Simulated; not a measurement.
Level of theory: DFT PBE, scalar-relativistic, plane waves, PAW. Settings: cutoff 420 eV, Γ-centred meshes spaced at most about 0.3 Å⁻¹, and about 0.25 Å⁻¹ or finer for metals (2π included), Gaussian smearing. No spin polarisation.

These are static total energies at zero pressure.

Task: Order these relaxed structures of MgCd2Se3 by energy, lowest first, with the energy over the lowest of them.
A. Space group P6/mmm (No. 191), hexagonal, a = 7.987 Å, c = 3.231 Å. Mg has 2 Mg at 3.23 Å; Cd has 6 Se at 2.82 Å and 2 Cd at 3.23 Å; Se is surrounded by 4 Cd at 2.82 Å and 2 Se at 3.23 Å.
B. Space group Cmmm (No. 65), orthorhombic, a = 7.096 Å, b = 11.224 Å, c = 4.258 Å. Mg has 2 Se at 2.41 Å; Cd is surrounded by 4 Se at 2.80 Å and 2 Se at 3.32 Å; Se on a site of symmetry m2m is surrounded by 1 Mg at 2.41 Å and 4 Cd at 2.80 Å; Se on a site of symmetry mmm is surrounded by 4 Cd at 3.32 Å.
C. Space group P6_3mc (No. 186), hexagonal, a = 4.342 Å, c = 21.169 Å. Around Mg lie 4 Se at 2.61–2.62 Å; Cd on its first site has 4 Se at 2.67–2.68 Å; around Cd on its second site lie 4 Se at 2.67–2.68 Å; Se on its first site has 4 Cd at 2.67–2.68 Å; 2 more sites not described.

Result: C (0 meV/atom), B (589 meV/atom), A (865 meV/atom). Counting Se atoms around Cd and Mg (those within 1.25 times the shortest such distance or 1.15 times the sum of covalent radii, 1.27 where that leaves under three; a plus sign parts nearer from farther groups; the shortest distance is added where it exceeds 1.18 times the sum of covalent radii): C has Mg 4, Cd 4; B has Mg 2, Cd 4+2; A has Mg 12 from 4.3 Å, Cd 6. All come from invented guesses. Shaken at random and relaxed again, C came back.

Cells without such a test can be saddle points. Some types were kept out of the candidates beforehand, so the set may lack a known form.
